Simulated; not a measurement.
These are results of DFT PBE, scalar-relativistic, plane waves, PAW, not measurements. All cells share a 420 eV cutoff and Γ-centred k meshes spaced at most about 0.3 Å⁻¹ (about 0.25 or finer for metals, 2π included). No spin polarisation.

These are static total energies at zero pressure.

Two relaxed structures of Cd2ReGe2Se:

A.

```yaml
crystal:
  lattice:
    - [4.23609, 0.00000, 0.00000]
    - [0.00000, 4.23609, 0.00000]
    - [0.00000, 0.00000, 7.21127]
  atoms:
    - { symbol: Cd, position: [0.50000, 0.50000, 0.64620] }
    - { symbol: Cd, position: [0.00000, 0.00000, 0.40977] }
    - { symbol: Re, position: [0.00000, 0.00000, 0.79203] }
    - { symbol: Ge, position: [0.50000, 0.00000, 0.96520] }
    - { symbol: Ge, position: [0.00000, 0.50000, 0.96520] }
    - { symbol: Se, position: [0.50000, 0.50000, 0.22159] }
```

B.

```yaml
crystal:
  lattice:
    - [3.99325, 0.00000, 0.00000]
    - [-1.99663, 3.45826, 0.00000]
    - [0.00000, 0.00000, 9.26713]
  atoms:
    - { symbol: Cd, position: [0.00000, 0.00000, 0.68085] }
    - { symbol: Cd, position: [0.00000, 0.00000, 0.31915] }
    - { symbol: Re, position: [0.00000, 0.00000, 0.00000] }
    - { symbol: Ge, position: [0.33333, 0.66667, 0.86775] }
    - { symbol: Ge, position: [0.33333, 0.66667, 0.13225] }
    - { symbol: Se, position: [0.66667, 0.33333, 0.50000] }
```

**Question.** Which is lower in energy, and by how much?

**Answer.** B is lower, by 132 meV/atom. A has space group P4mm (No. 99), 21.6 Å³/atom and no gap on its mesh; B has space group P-6m2 (No. 187), 21.3 Å³/atom and no gap. Counting Ge or Se atoms around Cd and Re (for each partner element, those within 1.25 times its shortest distance or 1.15 times the sum of covalent radii, where it is the nearest in units of that sum or under 1.3; the shortest distance is added where it is long for a bond; a slash parts the counts of unlike sites), A has Cd 4 from 3.3 Å/5, Re 4 and B has Cd 6, Re 6. B holds Ge–Ge pairs (shortest 2.45 Å); in A the shortest Ge–Ge distance is 3.00 Å. Even the lower one lies +0.10 eV/atom against the reference forms of the elements (uncorrected), so neither is stable at this level. In A, around Cd on its first site lie 1 Se at 3.06 Å, 4 Ge at 3.13 Å, 4 Re at 3.17 Å and 4 Cd at 3.45 Å; Re is surrounded by 4 Ge at 2.46 Å, 1 Cd at 2.76 Å and 4 Cd at 3.17 Å; around Ge lie 2 Re at 2.46 Å, 2 Se at 2.81 Å, 4 Ge at 3.00 Å and 2 Cd at 3.13 Å; Se is surrounded by 4 Ge at 2.81 Å, 1 Cd at 3.06 Å and 4 Cd at 3.29 Å; 1 more site not described. In B, around Cd lie 3 Se at 2.85 Å, 3 Ge at 2.88 Å, 1 Re at 2.96 Å and 1 Cd at 3.35 Å; Re is surrounded by 6 Ge at 2.61 Å and 2 Cd at 2.96 Å; Ge has 1 Ge at 2.45 Å, 3 Re at 2.61 Å and 3 Cd at 2.88 Å; Se is surrounded by 6 Cd at 2.85 Å. Both come from invented guesses.

Spin–orbit coupling, which can matter for Re, is left out. A magnetic state wasn't ruled out in cells without spin, among them P4mm, P-6m2. Cells relaxed within their symmetry can be saddle points.
